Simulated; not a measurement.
ZrO2 (fluorite): G0W0 against its settings

Fluorite ZrO2, relaxed with r2SCAN; one-shot G0W0 without spin-orbit coupling. (Simulation; spin polarisation is off.)

```yaml
crystal:
  lattice:
    - [0.00000, 2.54471, 2.54471]
    - [2.54471, 0.00000, 2.54471]
    - [2.54471, 2.54471, 0.00000]
  atoms:
    - { symbol: Zr, position: [0.00000, 0.00000, 0.00000] }
    - { symbol: O, position: [0.25000, 0.25000, 0.25000] }
    - { symbol: O, position: [0.75000, 0.75000, 0.75000] }
```

Gaps are read over the mesh points alone. G0W0 values are finite-basis, finite-mesh values.
```tsv
start	potentials	frequency model	mesh	empty bands	screening cutoff (eV)	Kohn-Sham gap (eV)	G0W0 gap (eV)
PBE	PAW	contour deformation	6×6×6	74	100	3.36	4.65
PBE	PAW	contour deformation	6×6×6	180	180	3.36	4.81
PBE	PAW	contour deformation	6×6×6	350	260	3.36	4.90
HSE06	PAW	contour deformation	6×6×6	180	180	4.98	5.40
r2SCAN	PAW	contour deformation	6×6×6	180	180	3.89	4.94
PBE0	PAW	contour deformation	6×6×6	180	180	5.73	5.62
PBE	PAW	Godby-Needs pole	6×6×6	180	180	3.36	4.74
PBE	PAW	contour deformation	8×8×8	53	80	3.36	4.63
PBE	norm-conserving	contour deformation	6×6×6	180	180	3.36	4.80
```

Over the mesh points the PBE gap of 3.36 eV becomes a quasiparticle gap of 4.90 eV (X to Γ), a change of +1.54 eV. Renormalisation factors Z lie between 0.74 and 0.80.

Raising bands and cutoff together moves the gap by +0.16 eV (100 to 180 eV), then +0.09 eV (180 to 260 eV); the last step is still large, so the basis limit isn't reached. Starting from HSE06 (4.98 eV against PBE's 3.36 eV) gives 5.40 eV, +0.59 eV from G0W0@PBE at the same screening cutoff. Starting from r2SCAN (3.89 eV against PBE's 3.36 eV) gives 4.94 eV, +0.13 eV from G0W0@PBE at the same screening cutoff. Starting from PBE0 (5.73 eV against PBE's 3.36 eV) gives 5.62 eV, +0.81 eV from G0W0@PBE at the same screening cutoff. The Godby-Needs plasmon pole differs from contour deformation by -0.07 eV. Norm-conserving potentials (wave cutoff 1240 eV against 420 eV) shift the quasiparticle gap by -0.01 eV and the PBE gap by 0.00 eV. r2SCAN runs take a wave cutoff of 500 eV.

Cost: 9 timed runs behind this (inputs of 3 atoms) took 18 to 55 s of wall time each (median 24 s), on one NVIDIA H100 GPU, with 2 threads of AMD EPYC 7R13 (Zen 3). The hosts were shared, and the program was a development build.
